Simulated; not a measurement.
# Which functional gives which lattice for YbP?

Starting cell:

```cif
data_structure
_symmetry_space_group_name_H-M 'Fm-3m'
_symmetry_Int_Tables_number 225
_cell_length_a 5.5515
_cell_length_b 5.5515
_cell_length_c 5.5515
_cell_angle_alpha 90.000
_cell_angle_beta 90.000
_cell_angle_gamma 90.000
_cell_volume 171.09
loop_
_atom_site_label
_atom_site_type_symbol
_atom_site_symmetry_multiplicity
_atom_site_Wyckoff_symbol
_atom_site_fract_x
_atom_site_fract_y
_atom_site_fract_z
_atom_site_occupancy
Yb1 Yb 4 b 0.50000 0.00000 0.00000 1
P1 P 4 a 0.00000 0.00000 0.00000 1
```

Plane waves and PAW, scalar-relativistic (no spin–orbit coupling), 8×8×8 k-mesh. Spin-polarised, with starting moments of only 0.05 μB, left from an earlier run whose moments had collapsed. In the setting of the table the starting cell (space group Fm-3m) has 3.926 × 3.926 × 3.926 Å, angles 60.0 / 60.0 / 60.0°. Each functional was followed to zero pressure by scaling the cell, shape and atoms held, then fitted over four more volumes within ±4 % of it.

Task: What cell, stiffness and gap does each give?

Result: 
```json
{"functional": "BLYP + D3(BJ) +U (Yb: 6.0 eV)", "V0 (Å³/atom)": "22.19", "cell": "3.974 × 3.974 × 3.974 Å, angles 60.0 / 60.0 / 60.0°", "B0 (GPa)": "62", "B′ from the pressures": "4.2", "gap on the mesh": "zero (metallic on this mesh)", "largest moment in an atom's sphere (μB)": "none", "cutoff (eV)": "420"}
{"functional": "RPBE + D4 +U (Yb: 6.0 eV)", "V0 (Å³/atom)": "22.52", "cell": "3.994 × 3.994 × 3.994 Å, angles 60.0 / 60.0 / 60.0°", "B0 (GPa)": "57", "B′ from the pressures": "4.2", "gap on the mesh": "zero (metallic on this mesh)", "largest moment in an atom's sphere (μB)": "none", "cutoff (eV)": "420"}
{"functional": "PBE + D4 +U (Yb: 6.0 eV)", "V0 (Å³/atom)": "22.41", "cell": "3.987 × 3.987 × 3.987 Å, angles 60.0 / 60.0 / 60.0°", "B0 (GPa)": "60", "B′ from the pressures": "4.2", "gap on the mesh": "zero (metallic on this mesh)", "largest moment in an atom's sphere (μB)": "none", "cutoff (eV)": "420"}
{"functional": "revPBE + D4 +U (Yb: 6.0 eV)", "V0 (Å³/atom)": "22.41", "cell": "3.987 × 3.987 × 3.987 Å, angles 60.0 / 60.0 / 60.0°", "B0 (GPa)": "58", "B′ from the pressures": "4.2", "gap on the mesh": "zero (metallic on this mesh)", "largest moment in an atom's sphere (μB)": "none", "cutoff (eV)": "420"}
```

The volumes span 1.5 %, from BLYP + D3(BJ) +U (Yb: 6.0 eV) to RPBE + D4 +U (Yb: 6.0 eV). The stiffness doesn't follow the volume steadily: stiffest BLYP + D3(BJ) +U (Yb: 6.0 eV) (62 GPa at 22.19 Å³/atom), softest RPBE + D4 +U (Yb: 6.0 eV) (57 GPa at 22.52 Å³/atom), yet PBE + D4 +U (Yb: 6.0 eV) is stiffer than revPBE + D4 +U (Yb: 6.0 eV) in a larger cell (60 against 58 GPa). All end without moments, so cell, stiffness and gap are those of the non-magnetic state; with so small a start a magnetic state isn't ruled out. Of 5 runs of this kind 1 is left out: 1 is in doubt (a loose fit, a gap or moment that comes and goes along the fit, no cell at zero pressure, a state that may not be the lowest or a known fault).

Caveats: a U of this size tends to overlocalise the f shell of a metal, pnictide, chalcogenide or intermetallic, and against measured cells it swells many of them by about a tenth in volume; filled bands differ between k-points; not tested for a lower state; state of the open shells carried from another run.

Points behind the fit for BLYP + D3(BJ) +U (Yb: 6.0 eV):

```
V (Å³/atom)  E − Emin (meV/atom)  P (GPa)
     21.305                 7.27     2.72
     21.749                 1.74     1.29
     22.193                 0.00    -0.01
     22.637                 1.66    -1.18
     23.081                 6.43    -2.23
```

All four functionals give a metallic, moment-free YbP with a cell larger than the starting one, and they differ little among themselves. The missing moment conflicts with the well-known trivalent character of Yb in this compound, whose 4f¹³ shell carries a local moment. The likely cause is the nearly spin-symmetric start, which led to a non-magnetic solution. That solution may be close to 4f¹⁴, with the missing electron leaving a hole in the P 3p band. This would account for the metallicity, and the larger radius of divalent Yb could contribute to the expansion, though the U term could also produce it.

The small spread in volume probably reflects a partial cancellation between gradient-dependent exchange, which weakens the bonding to differing degrees, and the dispersion terms, which pull the lattice together. The compact BLYP cell therefore can't be credited to its exchange-correlation part alone. Close agreement among the functionals shows only that they describe a similar electronic state, not that the valence is right; the f occupation would be needed to settle that.

Time and hardware: 26 of the runs behind this (inputs of 2 atoms) took 1.3 to 6.3 s of wall time each (median 2.3 s), on 4 threads of Arm Neoverse V1. Launch command: `dft run input.yaml --threads 4 --pin off --max-ram 6144MiB --backend cpu --events-out ev --progress --plain --runs-dir out`. The hosts were shared with other jobs. The program was a development build.
